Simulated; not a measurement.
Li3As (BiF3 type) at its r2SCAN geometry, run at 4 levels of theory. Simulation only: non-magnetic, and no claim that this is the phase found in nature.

The LDA input:
```yaml
crystal:
  lattice:
    - [0.0, 3.0538566313, 3.0538566313]
    - [3.0538566313, 0.0, 3.0538566313]
    - [3.0538566313, 3.0538566313, 0.0]
  atoms:
    - { symbol: Li, position: [0.25, 0.25, 0.25] }
    - { symbol: Li, position: [0.75, 0.75, 0.75] }
    - { symbol: Li, position: [0.5, 0.5, 0.5] }
    - { symbol: As, position: [0.0, 0.0, 0.0] }
kpoints:
  mp_grid: { grid: [8, 8, 8] }
  band_path:
    path:
      - [0.0, 0.0, 0.0]
      - [0.5, 0.0, 0.5]
      - [0.625, 0.25, 0.625]
      - [0.375, 0.375, 0.75]
      - [0.5, 0.5, 0.5]
      - [0.5, 0.25, 0.75]
      - [-0.067708, 0.0, 0.067708]
      - [0.0, 0.5, 0.5]
    npoints: 1
hamiltonian:
  xc: lda
scf:
  occupations: { method: fixed }
  n_extra_bands: 5
output:
  forces: true
  stress: true
  eigenvalues: true
```

Main results, then, where recorded, the levels near the gap in eV from the Fermi energy (columns number the bands from 0), one row a point of the path (Γ, X, U, K, L, W, K–Γ (0.82), X):
```
Crystal: 4 atoms, lattice volume = 56.961 Å³
Symmetry: 48 space group operations
Space group: Fm-3m (ITA 225)
```
```
Basis set: ecut = 420 eV, 1139 PW (Γ)
k-points: 29 of 512
SCF converged after 6 iterations
Free energy (F): -5381.589172 eV
Fermi energy:    5.289062 eV
--- Stress (GPa, compression-positive) ---
       -2.618242       0.000000       0.000000
        0.000000      -2.618242       0.000000
        0.000000       0.000000      -2.618242
  P = ⅓ Tr σ = -2.6182 GPa (-26.182 kbar)
```
```tsv
band_9	band_10	band_11	band_12	band_13	band_14
0.000	0.000	0.000	2.340	3.671	3.671
-3.267	-2.188	-2.188	1.169	4.171	7.578
-3.006	-2.913	-1.788	2.002	5.494	5.872
-3.006	-2.913	-1.788	2.002	5.494	5.872
-3.767	-0.625	-0.625	2.653	2.788	2.788
-2.801	-2.801	-2.467	3.242	4.017	6.219
-0.720	-0.341	0.007	2.716	3.813	4.001
-3.267	-2.188	-2.188	1.169	4.171	7.578
```

LDA gives an indirect gap of 1.16 eV, from K–Γ (0.82 of the way from K) to X; the least direct gap is 2.34 eV at Γ.

PBE+SOC. Against the first input these blocks differ (the band path and keys that only write files left aside):
```yaml
hamiltonian:
  xc: pbe
scf:
  occupations: { method: fermi_dirac, width: 0.02 }
  n_extra_bands: 10
magnetization:
  noncollinear: true
  spin_orbit: true
```

```
Basis set: ecut = 420 eV, 1139 PW (Γ)
k-points: 29 of 512
SCF converged after 7 iterations
Free energy (F): -5473.116898 eV
Fermi energy:    6.144349 eV
--- Stress (GPa, compression-positive) ---
        0.465939       0.000000       0.000000
        0.000000       0.465939       0.000000
        0.000000       0.000000       0.465939
  P = ⅓ Tr σ = 0.4659 GPa (4.659 kbar)
```
```tsv
band_18	band_19	band_20	band_21	band_22	band_23	band_24	band_25	band_26	band_27	band_28	band_29
-0.817	-0.817	-0.544	-0.544	-0.544	-0.544	1.771	1.771	3.094	3.094	3.094	3.094
-3.934	-3.934	-2.859	-2.859	-2.754	-2.754	0.552	0.552	3.504	3.504	6.979	6.979
-3.682	-3.682	-3.539	-3.539	-2.406	-2.406	1.401	1.401	4.861	4.861	5.298	5.298
-3.682	-3.682	-3.539	-3.539	-2.406	-2.406	1.401	1.401	4.861	4.861	5.298	5.298
-4.433	-4.433	-1.335	-1.335	-1.176	-1.176	2.085	2.085	2.212	2.212	2.217	2.217
-3.507	-3.507	-3.399	-3.399	-3.091	-3.091	2.707	2.707	3.378	3.378	5.590	5.590
-1.380	-1.380	-0.972	-0.972	-0.604	-0.604	2.151	2.151	3.238	3.238	3.419	3.419
-3.934	-3.934	-2.859	-2.859	-2.754	-2.754	0.552	0.552	3.504	3.504	6.979	6.979
```

PBE+SOC gives an indirect gap of 1.10 eV, from Γ to X; the least direct gap is 2.31 eV at Γ. The mean pressure is +0.47 GPa (compression positive), so PBE+SOC would enlarge the cell's volume.

Question: In the first input these blocks are replaced (the band path and keys that only write files left aside):
```yaml
hamiltonian:
  xc: r2scan
```
What comes out?

Answer:
```
Basis set: ecut = 500 eV, 1459 PW (Γ)
k-points: 29 of 512
SCF converged after 6 iterations
Free energy (F): -5483.144917 eV
Fermi energy:    5.355640 eV
--- Stress (GPa, compression-positive) ---
        0.013524       0.000000       0.000000
        0.000000       0.013524       0.000000
        0.000000       0.000000       0.013524
  P = ⅓ Tr σ = 0.0135 GPa (0.135 kbar)
```
```tsv
band_9	band_10	band_11	band_12	band_13	band_14
0.000	0.000	0.000	3.098	4.247	4.247
-3.379	-2.191	-2.191	1.640	4.625	8.582
-3.095	-2.961	-1.782	2.527	6.075	6.588
-3.095	-2.961	-1.782	2.527	6.075	6.588
-3.888	-0.635	-0.635	3.339	3.364	3.364
-2.868	-2.868	-2.474	3.987	4.477	6.852
-0.691	-0.328	0.003	3.448	4.396	4.575
-3.379	-2.191	-2.191	1.640	4.625	8.582
```
With r2SCAN the valence top lies at K–Γ (0.82 of the way from K) and the conduction bottom at X, 1.64 eV higher; the smallest vertical gap, at Γ, is 3.10 eV. The mean stress is close to zero (0.01 GPa).

HSE06+SOC. Against the first input these blocks differ (the band path and keys that only write files left aside):
```yaml
kpoints:
  mp_grid: { grid: [4, 4, 4] }
hamiltonian:
  xc: hse06
scf:
  occupations: { method: fixed }
  n_extra_bands: 10
magnetization:
  noncollinear: true
  spin_orbit: true
output:
  eigenvalues: true
```

```
Basis set: ecut = 420 eV, 1139 PW (Γ)
k-points: 8 of 64
Exchange kernel: α = 0.2500, screened, ω = 0.2079 Å⁻¹, Wigner–Seitz truncation, v(0) = 1035.7102 eV·Å³, q-mesh 4×4×4
hybrid outer 1: dexx = +4.469e-3 eV, tail = 4.17e-5 eV
hybrid outer 2: dexx = +9.489e-7 eV, tail = 7.97e-8 eV, Δε = 2.76e-3 eV
hybrid SCF converged: 2 outer / 8 inner (+5 warm-up)
Free energy (F): -5473.789077 eV
Fermi energy:    5.219572 eV
```
```tsv
band_18	band_19	band_20	band_21	band_22	band_23	band_24	band_25	band_26	band_27	band_28	band_29
-0.294	-0.294	0.000	0.000	0.000	0.000	3.139	3.139	4.353	4.353	4.353	4.353
-3.770	-3.770	-2.530	-2.530	-2.416	-2.416	1.681	1.681	4.745	4.745	8.616	8.616
-3.473	-3.473	-3.294	-3.294	-2.022	-2.022	2.595	2.595	6.214	6.214	6.753	6.753
-3.473	-3.473	-3.294	-3.294	-2.022	-2.022	2.595	2.595	6.214	6.214	6.753	6.753
-4.329	-4.329	-0.863	-0.863	-0.690	-0.690	3.404	3.404	3.441	3.441	3.441	3.441
-3.270	-3.270	-3.155	-3.155	-2.763	-2.763	4.065	4.065	4.650	4.650	6.990	6.990
-0.878	-0.878	-0.452	-0.452	-0.064	-0.064	3.507	3.507	4.506	4.506	4.698	4.698
-3.770	-3.770	-2.530	-2.530	-2.416	-2.416	1.681	1.681	4.745	4.745	8.616	8.616
```

HSE06+SOC gives an indirect gap of 1.68 eV, from Γ to X; the least direct gap is 3.14 eV at Γ.

The hybrids run on coarser meshes, which limits their stresses and small splittings of levels.

Totals of different functionals, or with and without spin-orbit coupling, can't be compared.

Only the levels marked +SOC include spin-orbit coupling.

The meshes of the hybrids are coarse, so their gaps aren't converged to the digits shown.

Run times: 7 timed runs behind this (inputs of 4 atoms) took 1.2 s to 2.2 min of wall time each (median 3.7 s), on 2 threads of Arm Neoverse V1. Among them: LDA single point, 1.2 s; PBE band structure, 1.5 s; r2SCAN single point, 3 s; PBE relaxation, 3.7 s; r2SCAN relaxation, 4 s. Launch command: `dft run input.yaml --threads 2 --pin off --max-ram 2211MiB --backend cpu --events-out ev --progress --plain --runs-dir out`. This isn't a like-for-like benchmark. The hosts were shared with other jobs. The program was a development build.
